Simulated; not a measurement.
**MgCl₂, settings compared**

Launch command:

```bash
dft run input.yaml --threads 1 --pin off --max-ram 2560MiB --backend cpu --events-out ev --progress --plain --runs-dir out
```

Input:

```yaml
crystal:
  lattice:
    - [3.666845, 0.0, 0.0]
    - [-1.833423, 3.175584, 0.0]
    - [0.0, 0.0, 6.02479]
  atoms:
    - { symbol: Mg, position: [0.0, 0.0, 0.0] }
    - { symbol: Cl, position: [0.33333, 0.66667, 0.25] }
    - { symbol: Cl, position: [0.66667, 0.33333, 0.75] }
  symmetry: { tolerance: 0.0003 }
kpoints:
  mp_grid: { grid: [6, 6, 3], shift: [0, 0, 0] }
magnetization:
  spin_polarized: false
scf:
  occupations: { method: cold, width: 0.0598 }
hamiltonian:
  pseudopotentials: { kind: paw }
  xc: pbe
basis:
  ecutwfc: 420
output:
  forces: true
  stress: true
  eigenvalues: true
  write_density: true
  write_potential: true
  elf: true
  volumetric_format: npy
relax:
  max_steps: 40
  cell: {}
```

Origin of the cell: a known structure type with other elements, at an estimated volume, so it need not be a known compound.

Output of this run (shortened):

```
Warning: the atoms were moved onto the symmetric positions of the space group found under crystal.symmetry.tolerance 3.0e-4 (fractional; no operation is sought that the atoms, as they stand i […]
Pseudopotentials: kind: paw
Pseudopotential: Mg, paw, valence charge 10, recommended cutoff 420 eV (normal), Mg.paw
Pseudopotential: Cl, paw, valence charge 7, recommended cutoff 420 eV (normal), Cl.paw
Functional definition: PBE
  exchange = pbe_x(kappa = kappa, mu = beta*pi^2/3)
  correlation = pbe_c(beta = beta)
Crystal: 3 atoms, lattice volume = 70.155 Å³
Basis set: ecut = 420 eV, 1365 PW (Γ), exchange–correlation on 50×50×90 points (8 copies of the dense FFT grid, shifted against one another)
Bands: 16, of which v1, the nominal top of the filled ones, is band 12 counted from 1 (11 counted from 0)
Symmetry: 12 space group operations
Space group: P-3m1 (ITA 164), of the structure as read, at distance tolerance 1.2e-3 Å
[… 5 lines left out …]
Initial density: superposition of atomic densities (neutral atoms: chi_scale 0, normalization atom), corrected by the library's trained network
Functional: x = pbe(κ = 0.804, μ = 0.219515), c = pbe(β = 0.066725)
SCF iter   1: F=—  HF=-4088.264702 eV  Δρ=5.63e-4  dr2=3.97e-4
SCF iter   2: F=—  HF=-4088.264601 eV  S|Δr|=    0.00e0  Δρ=2.66e-4  dr2=4.64e-5
SCF iter   3: F=—  HF=-4088.264612 eV  S|Δr|=    0.00e0  Δρ=8.44e-5  dr2=2.87e-6
SCF iter   4: F=—  HF=-4088.264617 eV  S|Δr|=    0.00e0  Δρ=1.29e-5  dr2=1.19e-7
SCF iter   5: F=-4088.264617 eV  HF=-4088.264617 eV  S|Δr|=    0.00e0  Δρ=4.46e-6  dr2=1.22e-8
relax step   1: F+E_penalty+E_count = -4088.264617 eV  Δ(F+E_penalty+E_count) = +0.000e0 eV  max|allowed force component| = 9.131e-1 eV/Å  Δτ_max = 0.0000 Å  P = -2.581 GPa  Ω = 70.155 Å³  (5 […]
relax step   2: F+E_penalty+E_count = -4088.387107 eV  Δ(F+E_penalty+E_count) = -1.225e-1 eV  max|allowed force component| = 2.070e-1 eV/Å  Δτ_max = 0.1947 Å  P = +0.442 GPa  Ω = 72.725 Å³  e […]
relax step   3: F+E_penalty+E_count = -4088.401265 eV  Δ(F+E_penalty+E_count) = -1.416e-2 eV  max|allowed force component| = 7.246e-3 eV/Å  Δτ_max = 0.0216 Å  P = -0.091 GPa  Ω = 72.837 Å³  e […]
relax step   4: F+E_penalty+E_count = -4088.406259 eV  Δ(F+E_penalty+E_count) = -4.994e-3 eV  max|allowed force component| = 4.268e-2 eV/Å  Δτ_max = 0.0134 Å  P = -0.032 GPa  Ω = 73.534 Å³  e […]
relax step   5: F+E_penalty+E_count = -4088.409475 eV  Δ(F+E_penalty+E_count) = -3.215e-3 eV  max|allowed force component| = 1.607e-2 eV/Å  Δτ_max = 0.0316 Å  P = +0.142 GPa  Ω = 74.961 Å³  e […]
relax step   6: F+E_penalty+E_count = -4088.410810 eV  Δ(F+E_penalty+E_count) = -1.335e-3 eV  max|allowed force component| = 7.359e-3 eV/Å  Δτ_max = 0.0287 Å  P = +0.152 GPa  Ω = 76.556 Å³  e […]
relax step   7: F+E_penalty+E_count = -4088.411190 eV  Δ(F+E_penalty+E_count) = -3.805e-4 eV  max|allowed force component| = 6.432e-3 eV/Å  Δτ_max = 0.0169 Å  P = +0.053 GPa  Ω = 77.733 Å³  e […]
relax step   8: F+E_penalty+E_count = -4088.411214 eV  Δ(F+E_penalty+E_count) = -2.370e-5 eV  max|allowed force component| = 9.565e-4 eV/Å  Δτ_max = 0.0037 Å  P = +0.005 GPa  Ω = 78.053 Å³  e […]
relax step   9: F+E_penalty+E_count = -4088.411893 eV  Δ(F+E_penalty+E_count) = -6.791e-4 eV  max|allowed force component| = 5.583e-4 eV/Å  Δτ_max = 0.0000 Å  P = +0.023 GPa  Ω = 78.053 Å³  stress off target by 4.85e-2 GPa […]
SCF 9 converged in 5 iterations: F = -4088.411893 eV  dr2 = 8.32e-12
basis re-selected at this cell: Δ(F+E_penalty+E_count) = -6.791e-4 eV, ΔP = +0.018 GPa vs the last step (what re-selecting the basis moved, of the pressure what is left beyond the Pulay corre […]
SCF converged after 5 iterations
Stability not checked: this state was not tested for a lower state beside it, because cold or Methfessel-Paxton smearing, or corrected tetrahedra, fill the levels in a way that the test cannot read (fill_not_monotonic; […]
Free energy (F): -4088.411893 eV
Harris-Foulkes:  -4088.411893 eV  (|F-HF|=6.82e-12)
Internal energy: -4088.411893 eV  (E = F + TS)
E sigma→0 (E₀):  -4088.411893 eV
Fermi energy:    3.341240 eV
--- Per-component energies (eV) ---
  E_band       = -442.147627
  E_kinetic    = 399.532188
  E_local      = -2782.696650  (includes V_loc(G=0)·N_el)
  E_nonlocal   = 152.033543
  E_hartree    = 1047.114996
  E_xc         = -244.111796
  E_vxc        = -282.577154  (∫ρ·V_xc dr)
  E_paw        = -1611.464145  (= ΣΔE_a)
  E_vpaw       = -22.669704  (= ΣTr[D̂ρ^β])
  E_aug_tail   = 0.000179  (compensation charges beyond the density's cutoff)
  E_ewald      = -1048.820207
  E_smearing   = -0.000000  (= −TS)
  Σ components = -4088.411893   (vs F -4088.411893, Δ=0.00e0)
--- Forces (eV/Å), atoms counted from 1 ---
  atom   1  Mg     0.000000     0.000000     0.000000
  atom   2  Cl    -0.000000    -0.000000     0.000558
  atom   3  Cl     0.000000     0.000000    -0.000558
  max |Σ_I F_I| component: 4.63e-18 eV/Å
--- Stress (GPa, compression-positive) ---
        0.009627      -0.000000      -0.000000
       -0.000000       0.009627      -0.000000
       -0.000000      -0.000000       0.048460
  P = ⅓ Tr σ = 0.0226 GPa (0.226 kbar)
--- Relaxed structure (8 steps of the walk, 8 accepted, 1 SCFs on fresh bases) ---
  F+E_penalty+E_count = -4088.411893 eV   max|allowed force component| = 5.583e-4 eV/Å   (the final SCF, on the basis selected at the relaxed cell)
  cell:  # Å, volume = 78.0534 Å³
    - [3.675207, 2.893e-7, 0.0]
    - [-1.837604, 3.182822, 1.290e-17]
    - [0.0, 2.448e-17, 6.672635]
  atoms:
    - { symbol: Mg, position: [0.0, 0.0, -1.535e-18] }
    - { symbol: Cl, position: [0.333333, 0.666667, 0.205617] }
    - { symbol: Cl, position: [0.666667, 0.333333, 0.794383] }
```

The same input was run again with these changes:

1. `kpoints.mp_grid.shift` [0, 0, 0] → [0.5, 0.5, 0.5]; `scf.eigensolver.kind` default → davidson
2. `scf.mixing.preconditioner` default → kerker_dos
3. `scf.occupations.width` 0.0598 → default; `scf.occupations.method` cold → tetrahedron
4. `kpoints.mp_grid.grid` [6, 6, 3] → [3, 3, 2]; `accuracy` default → medium; `relax.f_tol` default → 0.1; `relax.max_displacement` default → 0.3

```tsv
run	end	SCF iterations	volume (Å³/atom)	max force component (eV/Å)	gap on mesh (eV)	moment (μB)	ΔE(σ→0) (meV/atom)
base	converged	46	26.02	0.001	5.64	–	0
1	converged	81	26.51	0.000	6.12	–	-0.12
2	converged	48	26.01	0.001	5.64	–	0.00
3	converged	67	26.02	0.001	5.64	–	0.00
4	converged	49	26.24	0.000	5.59	–	15.46
```

Energies are compared only where functional, datasets, charge and starting cell are the same.

Not properties of the system: run 4 (too coarse or loose: `kpoints.mp_grid.grid` = [3, 3, 2]).

Caveats of the base run: no dispersion correction, so spacings can come out too large where layers or molecules are weakly bound; the relaxation held the start's symmetry, so the end may be a saddle point.

Run 1: the k mesh keeps only part of the crystal's symmetry.
Run 3: forces and stress under tetrahedra may miss the slope of the energy.

The base run ran for 13 s on 1 thread of Arm Neoverse V1 (shared host), peak memory 0.31 GiB, from the program's own first density.
